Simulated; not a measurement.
Level of theory: DFT PBE, scalar-relativistic, plane waves, PAW. Settings: cutoff 420 eV, Γ-centred meshes spaced at most about 0.3 Å⁻¹, and about 0.25 Å⁻¹ or finer for metals (2π included), Gaussian smearing. No spin polarisation.

These are static total energies at zero pressure.

Two relaxed structures of Sn2TeO3:

A.

```cif
data_structure
_symmetry_space_group_name_H-M 'P-4m2'
_symmetry_Int_Tables_number 115
_cell_length_a 3.3713
_cell_length_b 3.3713
_cell_length_c 9.6314
_cell_angle_alpha 90.000
_cell_angle_beta 90.000
_cell_angle_gamma 90.000
_cell_volume 109.47
loop_
_atom_site_label
_atom_site_type_symbol
_atom_site_symmetry_multiplicity
_atom_site_Wyckoff_symbol
_atom_site_fract_x
_atom_site_fract_y
_atom_site_fract_z
_atom_site_occupancy
Sn1 Sn 2 g 0.50000 0.00000 0.64414 1
Te1 Te 1 b 0.50000 0.50000 0.00000 1
O1 O 2 g 0.50000 0.00000 0.41962 1
O2 O 1 a 0.00000 0.00000 0.00000 1
```

B.

```cif
data_structure
_symmetry_space_group_name_H-M 'Amm2'
_symmetry_Int_Tables_number 38
_cell_length_a 3.2513
_cell_length_b 7.0943
_cell_length_c 9.1331
_cell_angle_alpha 90.000
_cell_angle_beta 90.000
_cell_angle_gamma 90.000
_cell_volume 210.66
loop_
_atom_site_label
_atom_site_type_symbol
_atom_site_symmetry_multiplicity
_atom_site_Wyckoff_symbol
_atom_site_fract_x
_atom_site_fract_y
_atom_site_fract_z
_atom_site_occupancy
Sn1 Sn 2 a 0.00000 0.50000 0.54528 1
Sn2 Sn 2 b 0.50000 0.50000 0.93650 1
Te1 Te 2 a 0.00000 0.50000 0.20683 1
O1 O 4 e 0.50000 0.18575 0.00508 1
O2 O 2 a 0.00000 0.50000 0.78124 1
```

Question: Which is lower in energy, and by how much?

Answer: B is lower, by 115 meV/atom. A has space group P-4m2 (No. 115), 18.2 Å³/atom and no gap on its mesh; B has space group Amm2 (No. 38), 17.6 Å³/atom and no gap. Counting O or Te atoms around Sn (for each partner element, those within 1.25 times its shortest distance or 1.15 times the sum of covalent radii, where it is the nearest in units of that sum or under 1.3; a plus sign parts groups by distance over the sum of covalent radii; a slash parts the counts of unlike sites), A has Sn 1+4 and B has Sn 6/6+2. In A, Sn is surrounded by 1 O at 2.16 Å and 4 O at 2.46 Å; Te is surrounded by 4 O at 2.38 Å; O on a site of symmetry 2mm is surrounded by 1 Sn at 2.16 Å, 4 Sn at 2.46 Å and 4 O at 2.84 Å; 1 more site not described. In B, Sn on its first site has 5 O at 2.12–2.15 Å, 1 Te at 3.09 Å, 2 Sn at 3.25 Å and 2 Te at 3.84 Å; around Te lie 3 Sn at 2.96–3.09 Å, 2 Te at 3.25 Å and 8 O at 3.32–3.44 Å; around O on a site of symmetry m lie 2 Sn at 2.12 Å, 1 Sn at 2.32 Å, 1 O at 2.64 Å, 6 O at 3.25–3.43 Å and 4 Te at 3.32–3.44 Å; 2 more sites not described. Both come from invented guesses. The lowest form computed isn't among them: it has space group P3m1 (No. 156), 21.1 Å³/atom and lies 101 meV/atom below the best shown.

Weakly bound directions are ill-defined at this level, which has no dispersion term (P-4m2), and this can change margins and order among such cells. Spin–orbit coupling, which can matter for Te, is left out. Cells relaxed within their symmetry can be saddle points. Some structure types and database cells were kept out of the candidates from the start, so a known form may be missing.
